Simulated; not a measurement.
**H4Ru16 slab: relaxing the atoms**

Aim: for H4Ru16 slab, one run (relaxing the atoms).

Method: DFT PBE, scalar-relativistic, plane waves, PAW.

## 1. Starting point

It takes space group Pmma (No. 51, orthorhombic). The conventional cell has a = 4.293 Å, b = 2.721 Å, c = 32.283 Å, α = 90.00°, β = 90.00°, γ = 90.00°. Around Ru (site symmetry mm2) lie 4 H at 1.80 Å. Ru (site symmetry mm2) has 2 H at 1.98 Å as nearest neighbours. Ru (site symmetry mm2) is surrounded by 12 Ru at 2.66 to 2.72 Å. Only part of the 9 independent sites is listed.

As a file:

```cif
data_structure
_symmetry_space_group_name_H-M 'Pmma'
_symmetry_Int_Tables_number 51
_cell_length_a 4.2925
_cell_length_b 2.7213
_cell_length_c 32.2830
_cell_angle_alpha 90.000
_cell_angle_beta 90.000
_cell_angle_gamma 90.000
_cell_volume 377.11
loop_
_atom_site_label
_atom_site_type_symbol
_atom_site_symmetry_multiplicity
_atom_site_Wyckoff_symbol
_atom_site_fract_x
_atom_site_fract_y
_atom_site_fract_z
_atom_site_occupancy
Ru1 Ru 2 e 0.25000 0.00000 0.23233 1
Ru2 Ru 2 f 0.75000 0.50000 0.25666 1
Ru3 Ru 2 f 0.25000 0.50000 0.30533 1
Ru4 Ru 2 e 0.75000 0.00000 0.32966 1
Ru5 Ru 2 e 0.25000 0.00000 0.37833 1
Ru6 Ru 2 f 0.75000 0.50000 0.40266 1
Ru7 Ru 2 f 0.25000 0.50000 0.45133 1
Ru8 Ru 2 e 0.75000 0.00000 0.47567 1
H1 H 4 j 0.95967 0.50000 0.79091 1
```

## 2. Relaxing the atoms: H4Ru16 slab, no spin

input.yaml reads:

```yaml
crystal:
  lattice:
    - [2.7213026317, 0.0, 0.0]
    - [0.0, 4.2925487214, 0.0]
    - [0.0, 0.0, 32.283]
  atoms:
    - { symbol: Ru, position: [0.0, 0.0, 0.2323204163] }
    - { symbol: Ru, position: [0.5, 0.5, 0.2566543507] }
    - { symbol: Ru, position: [0.5, 0.0, 0.3053222194] }
    - { symbol: Ru, position: [0.0, 0.5, 0.3296561538] }
    - { symbol: Ru, position: [0.0, 0.0, 0.3783240226] }
    - { symbol: Ru, position: [0.5, 0.5, 0.402657957] }
    - { symbol: Ru, position: [0.5, 0.0, 0.4513258257] }
    - { symbol: Ru, position: [0.0, 0.5, 0.4756597601] }
    - { symbol: Ru, position: [0.0, 0.0, 0.5243276288] }
    - { symbol: Ru, position: [0.5, 0.5, 0.5486615632] }
    - { symbol: Ru, position: [0.5, 0.0, 0.597329432] }
    - { symbol: Ru, position: [0.0, 0.5, 0.6216633663] }
    - { symbol: Ru, position: [0.0, 0.0, 0.6703312351] }
    - { symbol: Ru, position: [0.5, 0.5, 0.6946651695] }
    - { symbol: Ru, position: [0.5, 0.0, 0.7433330382] }
    - { symbol: Ru, position: [0.0, 0.5, 0.7676669726] }
    - { symbol: H, position: [0.5, 0.7096656458, 0.7908990142] }
    - { symbol: H, position: [-0.5, -0.2096656458, 0.2090883747] }
    - { symbol: H, position: [0.5, 0.2903343542, 0.7908990142] }
    - { symbol: H, position: [-0.5, 0.2096656458, 0.2090883747] }
  periodic: [true, true, false]
scf:
  occupations: { method: gaussian, width: 0.1 }
output:
  forces: true
hamiltonian:
  xc: pbe
kpoints:
  mp_grid: { grid: [16, 10, 1] }
relax:
  f_tol: 0.005
  max_steps: 80
```

Command:

```sh
$ dft run input.yaml --threads 4 --pin off --max-ram 10240MiB --backend cpu --events-out ev --progress --plain --runs-dir out
```

What it wrote, shortened:

```text
Warning: crystal.periodic: the lattice vector that does not repeat stood 0.000° off the slab's normal, 32.283 Å along it as the deck builds it. The run solves the slab on a vector along the normal, 61.365 Å long, with every atom where it was (on the deck's vector they left 13.50 Å outside [...]
Warning: RAYON_NUM_THREADS=4 ignored (pool sized by the plan → 4); use --threads N
[...]
Pseudopotentials: kind: paw
Pseudopotential: Ru, paw, valence charge 16, recommended cutoff 420 eV (normal), Ru.paw
Pseudopotential: H, paw, valence charge 1, recommended cutoff 420 eV (normal), H.paw
Functional definition: PBE
[...]
Crystal: 20 atoms, lattice volume = 716.827 Å³
Basis set: ecut = 420 eV, 14119 PW (Γ), exchange–correlation on 40×60×864 points (8 copies of the dense FFT grid, shifted against one another)
Bands: 156, of which v1, the nominal top of the filled ones, is band 130 counted from 1 (129 counted from 0)
Symmetry: 8 space group operations
Space group: Pmma (ITA 51), of the structure as read, at distance tolerance 8.9e-5 Å
k-points: 54 of 160
[...]
SCF iter   1: F=—  HF=-94120.216164 eV  |F-HF|=—  |Δ(HF+E_count)|=         —  Δρ=1.06e-2  dr2=1.25e1  ethr=1.77e-3  ⟨swp⟩=11.9  Hψ=50934  notcnv=0  defer=19
[...]
relax step   1: F+E_penalty+E_count = -94120.07662876 eV  Δ(F+E_penalty+E_count) = +0.000e0 eV  max|allowed force component| = 6.006e-1 eV/Å  Δτ_max = 0.0000 Å  (9 SCF iters, dr2 threshold 6.25e-7 eV, accepted)
[...]
--- Relaxed structure (5 steps of the walk, 5 accepted, 0 SCFs on fresh bases) ---
  F+E_penalty+E_count = -94120.27125253 eV   max|allowed force component| = 2.595e-3 eV/Å
  cell:  # Å, volume = 716.8266 Å³
    - [2.7213026317, 0.0, 0.0]
    - [0.0, 4.2925487214, 0.0]
    - [0.0, 0.0, 61.36518574995701]
  atoms:
    - { symbol: Ru, position: [-6.634908230456893e-37, -2.020621766421131e-20, 0.12260475858138037] }
    - { symbol: Ru, position: [0.5, 0.5, 0.13579961407869315] }
    - { symbol: Ru, position: [0.5, -2.020621766421131e-20, 0.1607516975295306] }
    - { symbol: Ru, position: [3.759781330592241e-36, 0.5, 0.17318104964313957] }
    - { symbol: Ru, position: [-6.634908230456893e-37, -2.020621766421131e-20, 0.19894427744697982] }
    - { symbol: Ru, position: [0.5, 0.5, 0.21193942114960668] }
    - { symbol: Ru, position: [0.5, -2.020621766421131e-20, 0.23755891248310032] }
    - { symbol: Ru, position: [-6.634908230456893e-37, 0.5, 0.25027041884101353] }
    - { symbol: Ru, position: [-6.634908230456893e-37, -2.020621766421131e-20, 0.27580299691824944] }
    - { symbol: Ru, position: [0.5, 0.5, 0.28851450327616257] }
    - { symbol: Ru, position: [0.5, -2.020621766421131e-20, 0.3141339946096562] }
    - { symbol: Ru, position: [-6.634908230456893e-37, 0.5, 0.3271291383122832] }
    - { symbol: Ru, position: [-6.634908230456893e-37, -2.020621766421131e-20, 0.35289236611612335] }
    - { symbol: Ru, position: [0.5, 0.5, 0.36532171822973236] }
    - { symbol: Ru, position: [0.5, -2.020621766421131e-20, 0.39027380168056974] }
    - { symbol: Ru, position: [-6.634908230456893e-37, 0.5, 0.40346865717788255] }
    - { symbol: H, position: [0.5, 0.739884681071791, 0.4158768967732678] }
    - { symbol: H, position: [-0.5, -0.239884681071791, 0.11019651898599526] }
    - { symbol: H, position: [0.5, 0.26011531892820894, 0.4158768967732678] }
    - { symbol: H, position: [-0.5, 0.239884681071791, 0.11019651898599526] }
```

It took 11 min on 4 threads of AMD EPYC 7R43 (Zen 3), shared host; peak memory 4.8 GiB.

Step by step:

| step | E - E(step 1) (eV/cell) | largest force component (eV/Å) |
| --- | --- | --- |
| 1 | 0.0000 | 0.6006 |
| 2 | -0.1701 | 0.5282 |
| 3 | -0.1923 | 0.1037 |
| 4 | -0.1945 | 0.0132 |
| 5 | -0.1946 | 0.0026 |

Step 1 is the start.

|  | before | after | change |
| --- | --- | --- | --- |
| a (Å) | 2.721 | 2.721 | +0.0 % |
| b (Å) | 4.293 | 4.293 | +0.0 % |
| γ (°) | 90.00 | 90.00 | +0.0 % |
| thickness between outer atoms (Å) | 18.783 | 18.758 | -0.1 % |

Along c the cell is not periodic, so the sheet has no images above or below.

## 3. Results

| step | energy (eV) | gap on the mesh (eV) | time |
| --- | --- | --- | --- |
| 2 | -94120.235 | n/a | 11 min |

In words: The values hold for the settings typed; their convergence was not tested in this session.
